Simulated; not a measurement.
Relaxing CsI

Computed with DFT PBE, scalar-relativistic, plane waves, PAW. Cutoff 420 eV, Γ-centred k mesh, Gaussian smearing, no spin polarisation in the final step.

The start puts CsI on the CrB structure type (Cmcm, No. 63), with Cs in place of Cr, I in place of B, at a guessed volume.

```
Cs I
1.0
     2.82481   -7.45330    0.00000
     2.82481    7.45330    0.00000
     0.00000    0.00000    5.61145
Cs I
2 2
Direct
  0.85400 0.14600 0.75000
  0.14600 0.85400 0.25000
  0.55000 0.45000 0.75000
  0.45000 0.55000 0.25000
```

Cell and atoms relax at zero pressure; the relaxation can't lower the symmetry of the start. After a coarse first stage the cell is made exact in the group found at 0.06 Å.

Formation energies are uncorrected and refer to the elements' standard structures at the same level.

**Question.** What does it relax into?

**Answer.** It keeps Cmcm (No. 63), but not the shape of the type it started on. Conventional cell: a = 4.930 Å, b = 14.562 Å, c = 6.164 Å. Around Cs lie 5 I at 3.89–3.95 Å, 2 I at 4.20 Å, 2 Cs at 4.57 Å and 2 Cs at 4.93 Å; around I lie 5 Cs at 3.89–3.95 Å, 2 Cs at 4.20 Å, 2 I at 4.61 Å and 2 I at 4.93 Å (next I at 5.52 Å).

```
Cs I
1.0
     2.46517   -7.28087    0.00000
     2.46517    7.28087    0.00000
     0.00000    0.00000    6.16363
Cs I
2 2
Cartesian
  2.4652 -5.5965 4.6227
  2.4652 5.5965 1.5409
  2.4652 -1.7113 4.6227
  2.4652 1.7113 1.5409
```

**Question.** What are its volume, energy, density and gap?

**Answer.** The volume per atom is 55.31 Å³. The density is 3.90 g/cm³ and the energy over the elements is -1.541 eV/atom. The gap on the 6×6×4 mesh is 3.70 eV.

The final run used a 6×6×4 mesh on its 4-atom cell and 0.02 eV smearing. Spin–orbit coupling is left out. Symmetry constrained the relaxation, so the result can be a saddle point. The steps took about 3 core-minutes in all.

This form isn't the usual stable structure of the compound.